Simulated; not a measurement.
All numbers below come from an electronic-structure code, DFT PBE, scalar-relativistic, plane waves, PAW. All cells share a 420 eV cutoff and Γ-centred k meshes spaced at most about 0.3 Å⁻¹ (about 0.25 or finer for metals, 2π included). No spin polarisation.

These are static total energies at zero pressure.

Problem. Order these relaxed structures of LiHf2O2 by energy, lowest first, with the energy over the lowest of them.
A. Space group P-3m1 (No. 164), trigonal, a = 3.435 Å, c = 8.092 Å. Around Li lie 6 Hf at 3.21 Å and 6 Li at 3.44 Å; Hf has 3 O at 2.11 Å, 1 O at 2.32 Å and 3 Li at 3.21 Å; O has 3 Hf at 2.11 Å, 1 Hf at 2.32 Å and 3 O at 2.54 Å.
B. Space group P4/mbm (No. 127), tetragonal, a = 6.256 Å, c = 4.001 Å. Li is surrounded by 4 O at 2.24 Å and 8 Hf at 3.05 Å; Hf is surrounded by 2 O at 2.02 Å, 4 Li at 3.05 Å and 5 Hf at 3.17–3.25 Å; O is surrounded by 2 Hf at 2.02 Å and 2 Li at 2.24 Å.

Solution. B (0 meV/atom), A (74 meV/atom). Counting O atoms around Hf and Li (those within 1.25 times the shortest such distance or 1.15 times the sum of covalent radii; a plus sign parts nearer from farther groups; the shortest distance is added where it is long for a bond): B has Li 4, Hf 2; A has Li 6 from 3.8 Å, Hf 3+1. Both come from invented guesses. The lowest form computed isn't among them: it has space group I4/mmm (No. 139), 14.9 Å³/atom and lies 44 meV/atom below the best shown.

These runs have no spin–orbit coupling, which can matter for Hf. In P-3m1 an odd number of electrons in the primitive cell allows no gap without spin; a larger cell or a magnetic state could open one. A magnetic state wasn't ruled out in cells without spin, among them P-3m1. Cells relaxed within their symmetry can be saddle points. Some candidate types were left out of the draw beforehand, so a known form may be missing.
